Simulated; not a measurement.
**Structure relaxation of TlTe3P**

Theory: DFT PBE, scalar-relativistic, plane waves, PAW. Cutoff 420 eV, Γ-centred k mesh, Gaussian smearing, no spin polarisation in the final step.

TlTe3P was placed on the cubic perovskite structure type (Pm-3m, No. 221), with Tl in place of Sr, P in place of Ti, Te in place of O, at a guessed volume.

```
Tl Te P
1.0
     5.16083    0.00000    0.00000
     0.00000    5.16083    0.00000
     0.00000    0.00000    5.16083
Tl Te P
1 3 1
Cartesian
  0.0000 0.0000 0.0000
  0.0000 2.5804 2.5804
  2.5804 0.0000 2.5804
  2.5804 2.5804 0.0000
  2.5804 2.5804 2.5804
```

Cell and atoms relax at zero pressure; the relaxation can't lower the symmetry of the start. After a coarse first stage the cell is made exact in the group found at 0.06 Å.

Energies over the elements count from the elements' standard structures at the same level, with no empirical corrections.

Q: What does it relax into?

A: It keeps Pm-3m (No. 221). The result has the cubic perovskite structure. Conventional cell: a = 5.394 Å. Tl is coordinated by 12 Te at 3.81 Å; Te is coordinated by 2 P at 2.70 Å; P has 6 Te at 2.70 Å.

```cif
data_structure
_symmetry_space_group_name_H-M 'Pm-3m'
_symmetry_Int_Tables_number 221
_cell_length_a 5.3940
_cell_length_b 5.3940
_cell_length_c 5.3940
_cell_angle_alpha 90.000
_cell_angle_beta 90.000
_cell_angle_gamma 90.000
_cell_volume 156.94
loop_
_atom_site_label
_atom_site_type_symbol
_atom_site_symmetry_multiplicity
_atom_site_Wyckoff_symbol
_atom_site_fract_x
_atom_site_fract_y
_atom_site_fract_z
_atom_site_occupancy
Tl1 Tl 1 a 0.00000 0.00000 0.00000 1
Te1 Te 3 c 0.00000 0.50000 0.50000 1
P1 P 1 b 0.50000 0.50000 0.50000 1
```

Q: What are its volume, energy, density and gap?

A: The volume per atom is 31.39 Å³ and the density is 6.54 g/cm³. The energy over the elements is 0.21 eV/atom. The gap on the 8×8×8 mesh is 0 eV (a metal).

The final run used a 8×8×8 mesh on its 5-atom cell and 0.10 eV smearing. The k mesh leaves about 4 meV/atom of noise in metals. Spin–orbit coupling is left out. A structure relaxed within its symmetry needn't be a true minimum.

Cost: 3 runs of about 1.7 core-minutes in all, on Intel Xeon Processor @ 2.70GHz (shared hosts).